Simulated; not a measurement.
## Notes on a calculation: YP (zincblende structure)

Level of theory: DFT, PBEsol, scalar-relativistic, no spin polarisation; plane waves to 420 eV with PAW datasets, 8×8×8 k-mesh, Gaussian smearing of 0.05 eV; PAW files: the program's generated set soft_2.

The start was a prototype's sites filled with these elements. The Crystallography Open Database lists the compound in space group Fm-3m (rock salt), so this is a trial structure.

The start:

```yaml
crystal:
  lattice:
    - [0.00000, 3.10430, 3.10430]
    - [3.10430, 0.00000, 3.10430]
    - [3.10430, 3.10430, 0.00000]
  atoms:
    - { symbol: Y, position: [0.00000, 0.00000, 0.00000] }
    - { symbol: P, position: [0.25000, 0.25000, 0.25000] }
```

The steps in volume:

| run | level | k-mesh | kind | V (Å³/atom) | P (GPa) | E − E(final) (meV/atom) | gap on the mesh (eV) |
| --- | --- | --- | --- | --- | --- | --- | --- |
| 1 | PBEsol | 8×8×8 | fixed cell | 29.92 | 0.4 | 0.3 | 1.51 |
| 2 | PBEsol | 8×8×8 | fixed cell | 30.03 | 0.2 | 0.1 | 1.51 |
| 3 | PBEsol | 8×8×8 | fixed cell | 30.14 | 0.0 | 0.0 | 1.51 |

The final structure (symmetry read at 0.01 Å). Symmetry: F-43m, No. 216, cubic system. Conventional cell: a = 6.224 Å, b = 6.224 Å, c = 6.224 Å, α = 90.00°, β = 90.00°, γ = 90.00°. Around Y (site symmetry -43m) lie 4 P at 2.70 Å. Around P (site symmetry -43m) lie 4 Y at 2.70 Å. (Shells end 15 % past the nearest neighbour.)

```
atom  site  symmetry       x       y       z
   Y    4a      -43m  0.0000  0.0000  0.0000
   P    4d      -43m  0.2500  0.2500  0.7500
```

- At the final geometry the gap, band path included, is 1.51 eV.
- The equation of state gives B0 = 59 GPa and B0′ = 3.7.
- The elastic tensor is positive definite (smallest eigenvalue 5.6 GPa).
- Against the elements' standard states, run alike and uncorrected, the formation energy is -1.05 eV/atom.

**Reading the result.**

Formal charges Y³⁺, P³⁻ balance and leave closed shells on every ion, so a band insulator is expected, and the gap is 1.51 eV.

Within 0.6 eV of the edges the projected states are 74 % P 3p at the top of the valence band and 90 % Y 4d at the bottom of the conduction band. The valence edge mixes anion p with metal states, so the bond is partly covalent and the gap isn't a plain transfer from P to Y.

Kohn–Sham gaps of semilocal functionals lie under measured ones, often by a third or more.

Wall times with 2 atoms in the input, where recorded: PBEsol single point (8 runs), 1.3 to 6.8 s each; PBEsol elastic-constant run, 30 s. They ran on 4 threads (processor not recorded). Launch command: `dft run input.yaml --threads 4 --pin off --max-ram 4096MiB --backend cpu --events-out ev --progress --plain --runs-dir out`. Each time covers all that its run computed. The program was a development build.
